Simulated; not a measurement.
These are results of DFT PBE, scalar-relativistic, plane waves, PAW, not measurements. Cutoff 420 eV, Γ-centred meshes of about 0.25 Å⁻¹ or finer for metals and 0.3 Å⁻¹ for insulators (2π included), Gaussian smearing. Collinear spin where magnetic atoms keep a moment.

All energies are static (0 K, no zero-point motion).

Compare these two cells of Hf2TiO5, each relaxed at this level.

A. (no moments)

```xyz
8
Lattice="3.7211 0.0000 0.0000 0.0000 3.7211 0.0000 0.0000 0.0000 5.8167" Properties=species:S:1:pos:R:3 pbc="T T T"
Hf    1.8605    1.8605    0.0000
Hf    0.0000    0.0000    2.9083
Ti    1.8605    1.8605    2.9083
O     1.8605    0.0000    1.7350
O     0.0000    1.8605    1.7350
O     1.8605    0.0000    4.0816
O     0.0000    1.8605    4.0816
O     0.0000    0.0000    0.0000
```

B. (ferromagnetic moments up to 2.5 μB)

```xyz
8
Lattice="6.8267 0.0000 0.0000 -3.4134 5.9121 0.0000 0.0000 0.0000 4.1278" Properties=species:S:1:pos:R:3 pbc="T T T"
Hf    0.0000    3.9414    2.0639
Hf    3.4134    1.9707    2.0639
Ti    0.0000    0.0000    0.0000
O     0.0000    3.9414    0.0000
O     3.4134    1.9707    0.0000
O     3.4134    0.0000    2.0639
O    -1.7067    2.9561    2.0639
O     1.7067    2.9561    2.0639
```

**Question.** Which form is favoured at zero pressure, and by what margin per atom?

**Answer.** A is lower, by 0.30 eV/atom. A has space group P4/mmm (No. 123), 10.1 Å³/atom and no gap on its mesh; B has space group P6/mmm (No. 191), 20.8 Å³/atom and no gap. Counting O atoms around Hf and Ti (those within 1.25 times the shortest such distance or 1.15 times the sum of covalent radii; the shortest distance is added where it is long for a bond; a slash parts the counts of unlike sites), A has Hf 8/12, Ti 8 and B has Hf 5, Ti 18 from 3.9 Å. Their magnetic states differ too. The denser one is the lower, and pressure would at first widen the difference. Both come from trial cells of a structure search, whose lowest cell (Pm, 11.3 Å³/atom) lies 0.35 eV/atom below the lower of the two.

These runs have no spin–orbit coupling, which can matter for Hf. In such compounds of Ti a zero gap at this level may well be an artefact, since no Hubbard U is applied. The magnetic state reached may not be the lowest. With atoms moved at random, A (by 0.35 eV/atom) fell into a lower structure. B had no clear such test and can be a saddle point. Some candidate types were left out of the draw beforehand, so a known form may be missing.

The preference for A is mainly a matter of bonding, not magnetism. In B the titanium sits in a wide channel, with its nearest oxygens at 3.9 Å, far beyond any Ti–O bond, so the cell is in effect an open Hf–O framework with titanium as a guest. A brings titanium into bonding contact with eight oxygens and gains the ionic and covalent energy that B forgoes, although its crowded, very uneven hafnium environments suggest that it pays for this in strain.

With hafnium tetravalent, the composition leaves titanium formally divalent, with a partly filled d shell. The moment in B probably resides there, since d states with so little oxygen overlap stay narrow and favour exchange splitting, whereas stronger Ti–O mixing in A would broaden them and help quench the spin.

The margin therefore ranks two unfavourable arrangements and says little about the structure the compound would adopt. Nor does it show whether so reduced an oxide would survive against separation into hafnium dioxide and a lower titanium oxide.

Wall times, where recorded: PBE cell relaxation (3 runs, 8 atoms), 2.2 to 9.4 min each on one thread; PBE phonon run, 14 min on 3 threads. They ran on Intel Xeon Platinum 8259CL (Skylake/Cascade Lake). Launch command of the longest: `dft run input.yaml --threads 3 --pin off --max-ram 7680MiB --backend cpu --events-out ev --progress --plain --runs-dir out`. The times give a sense of scale, and aren't a controlled comparison. The hosts were shared, so the times are rough. The program was a development build.
